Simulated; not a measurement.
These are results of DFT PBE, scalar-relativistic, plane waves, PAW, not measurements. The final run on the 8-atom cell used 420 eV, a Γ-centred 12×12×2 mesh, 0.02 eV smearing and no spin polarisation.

The zero of energy is the elements' standard structures at the same level; no fitted shifts are applied.

Problem. Give a relaxed trial structure of a trigonal semiconductor with formula ZnCd3S4, with a gap near 1.2 eV, a formation energy near −0.68 eV/atom and about 25 Å³ per atom, in a cell of 8 atoms.

Solution. ZnCd3S4, space group P3m1 (No. 156). Zn is surrounded by 4 S at 2.35–2.46 Å; Cd on its first site has 4 S at 2.54–2.56 Å; Cd on its second site has 4 S at 2.54–2.55 Å; S on its first site is surrounded by 3 Zn at 2.46 Å and 1 Cd at 2.56 Å; 4 more sites not described.

```
CELL_PARAMETERS angstrom
4.09874 0.00000 0.00000
-2.04937 3.54961 0.00000
0.00000 0.00000 13.48905
ATOMIC_POSITIONS crystal
Zn 0.33333 0.66667 0.25008
Cd 0.00000 0.00000 0.00949
Cd 0.00000 0.00000 0.49267
Cd 0.66667 0.33333 0.75106
S 0.00000 0.00000 0.19959
S 0.00000 0.00000 0.68204
S 0.33333 0.66667 0.42461
S 0.66667 0.33333 0.94046
```

| Property | Result |
| --- | --- |
| Volume per atom | 24.53 Å³ |
| Density | 4.49 g/cm³ |
| Energy over the elements | −0.676 eV/atom |
| Gap on the 12×12×2 mesh of the 8-atom cell | 1.15 eV |

The cell was found from a structure generator's guess, not taken from experiment. The answer needn't be unique; the calculation gave this one.

Kohn–Sham gaps at this level usually fall short of measured ones. The reference form of S is held partly by dispersion forces, which this level lacks. A structure relaxed within its symmetry needn't be a true minimum.

Wall time of the runs with 8 atoms in the input, where recorded: PBE single point, 14 s; PBE cell relaxation (2 runs), 71 s to 2 min each. They ran on one thread of Intel Xeon Platinum 8259CL (Skylake/Cascade Lake). Launch command: `dft run input.yaml --threads 1 --pin off --max-ram 2560MiB --backend cpu --events-out ev --progress --plain --runs-dir out`. The times give a sense of scale, and aren't a controlled comparison. The hosts were shared, and the program was a development build.
